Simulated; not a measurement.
## Stability checks on a candidate for CsTbF4

The structure comes from a generated guess, relaxed at this level; another structure or a mixture of phases may lie lower.

Theory: DFT PBE, scalar-relativistic, plane waves, PAW, and for the lanthanide a 4f-in-core norm-conserving potential. Cutoff 690 eV, Γ-centred 4×4×6 mesh (6-atom cell), Gaussian smearing of 0.02 eV, no spin polarisation.

```
Cs Tb F
1.0
     4.39638   -4.50370    0.00000
     4.39638    4.50370    0.00000
     0.00000    0.00000    3.68220
Cs Tb F
1 1 4
Direct
  0.50000 0.50000 0.00000
  0.00000 0.00000 0.50000
  0.85080 0.14920 0.00000
  0.24280 0.24280 0.50000
  0.75720 0.75720 0.50000
  0.14920 0.85080 0.00000
```

Energies over the elements count from the elements' standard structures at the same level (F₂ as a molecule), with no fitted energy shifts.

**Question.** These tests were run: energy against the elements; phonons on a 1×1×2 q mesh. What do they show?

**Answer.**

```
                       test                            result
energy against the elements                    −3.594 eV/atom
  phonons on a 1×1×2 q mesh  imaginary modes down to 25i cm⁻¹
```

It fails one test: phonons on a 1×1×2 q mesh. So it isn't even a local minimum.

The run for the phonons used a 4×4×6 k mesh.

The lanthanide is trivalent by construction, without f bands, f moments or other valences. The reference runs of the other elements, and any phases without the lanthanide, used 420 eV, which shifts energies against them by under 10 meV/atom. The lanthanide's reference is the lowest of its hcp, dhcp and fcc cells.

Wall-clock times, where recorded: PBE single point (6 atoms), 26 s; PBE cell relaxation (3 runs, 6 atoms), 57 s to 3.1 min each; PBE phonon run, 56 min. They ran on one thread of Intel Xeon at 2.5 GHz (Skylake/Cascade Lake). Launch command: `dft run input.yaml --threads 1 --pin off --max-ram 2560MiB --backend cpu --events-out ev --progress --plain --runs-dir out`. Each time covers all that its run computed. The hosts were shared with other jobs. The program was a development build.
